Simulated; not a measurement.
All numbers below come from DFT PBE, scalar-relativistic, plane waves, PAW. All cells share a 420 eV cutoff and Γ-centred k meshes spaced at most about 0.3 Å⁻¹ (about 0.25 or finer for metals, 2π included). No spin polarisation.

All energies are static (0 K, no zero-point motion).

Compare these two cells of HfZr₄C₃, each relaxed at this level.

1.

```xyz
8
Lattice="5.2573 -2.3294 0.0000 5.2573 2.3294 0.0000 -5.1589 0.0000 5.2783" Properties=species:S:1:pos:R:3 pbc="T T T"
Zr    6.2440    0.0000    2.0229
Zr   -0.8883    0.0000    3.2554
Zr    3.1933    0.0000    1.1459
Zr    2.1624    0.0000    4.1324
Hf    0.0000    0.0000    0.0000
C     5.2573    0.0000    0.0000
C     1.1028    0.0000    2.1059
C     4.2529    0.0000    3.1724
```

2.

```xyz
8
Lattice="1.6670 0.9624 13.4246 -1.6670 0.9624 13.4246 0.0000 -1.9249 13.4246" Properties=species:S:1:pos:R:3 pbc="T T T"
Zr    0.0000    0.0000   15.9843
Zr    0.0000    0.0000   24.2894
Zr    0.0000    0.0000    7.9624
Zr    0.0000    0.0000   32.3113
Hf    0.0000    0.0000    0.0000
C     0.0000    0.0000   28.2163
C     0.0000    0.0000   12.0575
C     0.0000    0.0000   20.1369
```

Task: Which would you expect to be lower, and how large is the difference?

Result: Cell 2 is lower, by 45 meV/atom. Cell 1 has space group C2/m (No. 12), 16.2 Å³/atom and no gap on its mesh; cell 2 has space group R-3m (No. 166), 16.2 Å³/atom and no gap. Counting C atoms around Hf and Zr (those within 1.25 times the shortest such distance or 1.15 times the sum of covalent radii, 1.27 where that leaves under three; a slash parts the counts of unlike sites), cell 1 has Hf 4, Zr 3/4 and cell 2 has Hf 6, Zr 3. Both come from invented guesses.

These runs have no spin–orbit coupling, which can matter for Hf. Cells relaxed within their symmetry can be saddle points.
